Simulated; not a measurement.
## Two states of TiClO

```
CELL_PARAMETERS angstrom
3.89846 0.02923 0.04643
0.02607 3.43434 -0.02571
0.09836 -0.06109 8.48544
ATOMIC_POSITIONS crystal
Ti 0.99975 0.46978 0.11486
Ti 0.51478 0.96562 0.87851
Cl 0.97891 0.00342 0.29656
Cl 0.42684 0.49543 0.70895
O 0.96431 0.98671 0.94674
O 0.48761 0.54287 0.05387
```

The numbers come from plane-wave PAW DFT: r2SCAN, with U_eff = 6.41 eV on Ti d, U_eff = 1.03 eV on O p (all-electron-ortho-atomic projectors), 500 eV, 5×5×2 (shifted by 0.5, 0, 0 steps) k points, fermi-dirac occupations (width 0.05 eV). Nothing was relaxed.

State A: Ti1 up, Ti2 up (collinear spin). State B: Ti1 up, Ti2 down (collinear spin).

**Question.** Which state is lower, and how do they differ?

**Answer.** They are level within 1 meV an atom.

| state | free energy (meV/atom) | largest moment in a small sphere (μB) | net moment (μB/cell) | gap on mesh (eV) | pressure (GPa) | largest force (eV/Å) |
| --- | --- | --- | --- | --- | --- | --- |
| A | 0.0 | 0.73 | 2.00 | 4.79 | 8.5 | 4.12 |
| B | 0.5 | 0.72 | 0.00 | 4.92 | 8.5 | 4.12 |

Origin: a strained cell with displaced atoms, so it need not be a known compound. Caveats: an odd or shifted mesh can miss the band edges, so this level's true gap may be smaller; atoms or cell far from equilibrium.

Cost: of two timed runs behind this (inputs of 6 atoms), the shorter took 37 s of wall time and the longer 42 s, on one thread (processor not recorded). The program was a development build.
